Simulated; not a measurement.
Equation of state of antimony, dhcp

Level of theory: DFT, revPBE, plane waves (420 eV) with PAW, scalar-relativistic. (PAW data from PBE, frozen cores regenerated.)

The cell is scaled uniformly from the relaxed one, with fractional coordinates and shape fixed. Energies are extrapolated to zero smearing, pressures are those at the given smearing. Magnetic state: spin not included.

| V (Å³/atom) | E − E₀ (meV/atom) | P (GPa) |
| --- | --- | --- |
| 24.538 | 88.7 | 9.72 |
| 25.654 | 35.9 | 5.72 |
| 26.769 | 8.1 | 2.54 |
| 27.884 | 0.0 | 0.02 |
| 29.000 | 7.7 | -1.99 |
| 30.115 | 27.8 | -3.59 |
| 31.231 | 57.9 | -4.86 |

(1) Fit a third-order Birch-Murnaghan equation.

Answers

(1) V₀ = 27.86 Å³/atom, B₀ = 56 GPa, B₀′ = 4.7.

Timing: 7 timed runs behind this (revPBE equation of state; inputs of 4 atoms) took 4.8 to 9.4 s of wall time each (median 5.6 s), on 2 threads (processor not recorded). The program was a development build.
